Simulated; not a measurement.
**Calculated 73Ge nuclear quadrupole resonance for TiGe₂**

Cell: a structure deposited in the COD, its atoms then relaxed with PBE in this cell.

```cif
data_TiGe2
_symmetry_space_group_name_H-M 'Fddd:1'
_symmetry_Int_Tables_number 70
_cell_length_a 5.0300
_cell_length_b 8.5940
_cell_length_c 8.8640
_cell_angle_alpha 90.000
_cell_angle_beta 90.000
_cell_angle_gamma 90.000
loop_
_atom_site_label
_atom_site_type_symbol
_atom_site_symmetry_multiplicity
_atom_site_Wyckoff_symbol
_atom_site_fract_x
_atom_site_fract_y
_atom_site_fract_z
Ti Ti 8 a 0.0000 0.0000 0.0000
Ge Ge 16 g 0.5000 0.5000 0.6700
```

One atom of each set is listed; the run and its k-mesh use a cell of 6 atoms with edges of 6.17, 5.10, 4.98 Å.

Level of theory: DFT, PBE, plane waves and PAW, with spin–orbit coupling, 420 eV cutoff, Γ-centred 12×12×12 k-points, Fermi–Dirac smearing 0.05 eV.

73Ge: I = 9/2, Q = -196.0 mb (year-2017 value). Static lattice, zero field.

**Question.** The simulated lines lie at 3.47, 4.47, 7.00, 7.94, 9.41 MHz. What are |C_Q|, η and |V_zz| at Ge?

**Answer.** For I = 9/2 and η = 0 the lines are |C_Q|/24 times 1, 2, 3 and 4; η shifts the lowest up most. At large η the states mix, and weaker lines appear at sums of the main ones; lines under 5 % of the strongest are left out. Here |C_Q| = 56.7 MHz, η = 0.26 and |V_zz| = 11.97 × 10²¹ V/m². The calculation gives V_zz negative; the lines don't show the sign. The site has 5 Ti at 2.59–2.93 Å, 9 Ge at 2.61–3.33 Å.

At this cell the PBE pressure is 2.8 GPa (principal stresses up to 8 GPa in size), so it isn't the equilibrium cell of PBE. The run finds no gap above 0.1 eV (a metal, or nearly one), so the gradients can move by 10 % or more with the k-mesh.

Run time: the run behind this (6 atoms in its input) needed 11 min on one thread of Intel Xeon Platinum 8488C (Sapphire Rapids), with a peak memory of 2.7 GiB. Launch command: `dft run input.yaml --threads 1 --pin off --max-ram 3072MiB --backend cpu --events-out ev --progress --plain --runs-dir out`. The host was shared with other jobs. The program was a development build.
